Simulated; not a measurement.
# BePd, settings compared

The input file (plane waves):

```yaml
crystal:
  lattice:
    - [0.0, 2.20246292, 2.20246292]
    - [2.20246292, 0.0, 2.20246292]
    - [2.20246292, 2.20246292, 0.0]
  atoms:
    - { symbol: Be, position: [0.0, 0.0, 0.0] }
    - { symbol: Pd, position: [0.5, 0.5, 0.5] }
  symmetry: { tolerance: 0.0003 }
kpoints:
  mp_grid: { grid: [7, 7, 7], shift: [0, 0, 0] }
magnetization:
  spin_polarized: false
scf:
  occupations: { method: fermi_dirac }
hamiltonian:
  pseudopotentials: { kind: paw }
  xc: pbesol
basis:
  ecutwfc: 420
output:
  forces: true
  stress: true
  eigenvalues: true
```

The command:

```bash
dft run input.yaml --threads 1 --pin off --max-ram 2560MiB --backend cpu --events-out ev --progress --plain --runs-dir out
```

Origin of the cell: a known structure type with other elements, at an estimated volume, so it need not be a known compound.

The smearing width isn't typed, so it takes its default of 0.1 eV.

Output of this run (shortened):

```
Pseudopotentials: kind: paw
Pseudopotential: Be, paw, valence charge 2, recommended cutoff 420 eV (normal), Be.paw
Pseudopotential: Pd, paw, valence charge 18, recommended cutoff 420 eV (normal), Pd.paw
Functional definition: PBEsol
  exchange = pbesol_x
  correlation = pbesol_c
Crystal: 2 atoms, lattice volume = 21.368 Å³
Basis set: ecut = 420 eV, 411 PW (Γ), exchange–correlation on 48×48×48 points (8 copies of the dense FFT grid, shifted against one another)
Bands: 14, of which v1, the nominal top of the filled ones, is band 10 counted from 1 (9 counted from 0)
Symmetry: 48 space group operations
Space group: Fm-3m (ITA 225), of the structure as read, at distance tolerance 8.3e-4 Å
k-points: 20 of 343
[… 4 lines left out …]
Initial density: superposition of atomic densities (neutral atoms: chi_scale 0, normalization atom), corrected by the library's trained network
Functional: x = pbesol(κ = 0.804, μ = 0.123457), c = pbesol(β = 0.046)
SCF iter   1: F=—  HF=-6997.276473 eV  Δρ=5.19e-3  dr2=5.08e-3
SCF iter   2: F=—  HF=-6997.275455 eV  Δρ=2.65e-3  dr2=1.48e-3
SCF iter   3: F=—  HF=-6997.275133 eV  Δρ=1.40e-4  dr2=2.44e-6
SCF iter   4: F=—  HF=-6997.275126 eV  Δρ=2.42e-5  dr2=1.01e-7
SCF iter   5: F=-6997.275126 eV  HF=-6997.275126 eV  Δρ=2.66e-6  dr2=4.77e-10
SCF iter   6: F=-6997.275126 eV  HF=-6997.275126 eV  Δρ=2.98e-7  dr2=1.53e-11
SCF 1 converged in 6 iterations: F = -6997.275126 eV  dr2 = 1.53e-11
SCF converged after 6 iterations
Free energy (F): -6997.275126 eV
Harris-Foulkes:  -6997.275126 eV  (|F-HF|=7.28e-12)
Internal energy: -6997.249186 eV  (E = F + TS)
E sigma→0 (E₀):  -6997.262156 eV
Entropy (-TS):   -0.025939 eV (-12.970 meV/atom)
Fermi energy:    17.673892 eV
--- Per-component energies (eV) ---
  E_band       = -179.874110
  E_kinetic    = 538.938430
  E_local      = -2108.596019  (includes V_loc(G=0)·N_el)
  E_nonlocal   = 224.329037
  E_hartree    = 866.239806
  E_xc         = -189.215052
  E_vxc        = -234.514750  (∫ρ·V_xc dr)
  E_paw        = -3743.005868  (= ΣΔE_a)
  E_vpaw       = -332.510830  (= ΣTr[D̂ρ^β])
  E_aug_tail   = 0.000210  (compensation charges beyond the density's cutoff)
  E_ewald      = -2586.251786
  E_core_change = 0.312055  (= ΣΔE_core)
  E_smearing   = -0.025939  (= −TS)
  Σ components = -6997.275126   (vs F -6997.275126, Δ=0.00e0)
--- Forces (eV/Å), atoms counted from 1 ---
  atom   1  Be    -0.000000     0.000000     0.000000
  atom   2  Pd     0.000000     0.000000    -0.000000
  max |Σ_I F_I| component: 0.0 eV/Å
--- Stress (GPa, compression-positive) ---
       21.446661      -0.000000      -0.000000
       -0.000000      21.446661      -0.000000
        0.000000       0.000000      21.446661
  P = ⅓ Tr σ = 21.4467 GPa (214.467 kbar)
```

The same input was run again with these changes:

1. `hamiltonian.xc` pbesol → revpbe; `scf.mixing.algorithm` default → msr1; `scf.mixing.beta` default → 0.1; `scf.mixing.ndim` default → 4
2. `basis.ecutwfc` 420 → "22.0 Ry"
3. `scf.algorithm` default → density_mixing
4. `basis.xc_grid` default → 1; `scf.eigensolver.kind` default → davidson; `basis.precision` default → f64

| run | end | SCF iterations | P (GPa) | max force component (eV/Å) | moment (μB) | ΔE(σ→0) (meV/atom) |
| --- | --- | --- | --- | --- | --- | --- |
| base | converged | 6 | 21.45 | 0.000 | – | 0 |
| 1 | converged | 6 | 30.87 | 0.000 | – | – |
| 2 | converged | 6 | 21.21 | 0.000 | – | 116.02 |
| 3 | converged | 6 | 21.45 | 0.000 | – | 0.00 |
| 4 | converged | 6 | 21.45 | 0.000 | – | 0.01 |

Energies are compared only where functional, datasets, charge and starting cell are the same.

Not properties of the system: run 2 (too coarse or loose: `basis.ecutwfc` = "22.0 Ry").

Caveats of the base run: the k mesh is coarse if the cell is a metal.

Run 1: forces of this functional can be a tenth off on datasets made under PBE.
Run 2: the cutoff lies below the datasets' advice.

The base run ran for 0.69 s on 1 thread of Intel(R) Xeon(R) 6975P-C (Granite Rapids), with other jobs on the host, peak memory 0.3 GiB, from the program's own first density.
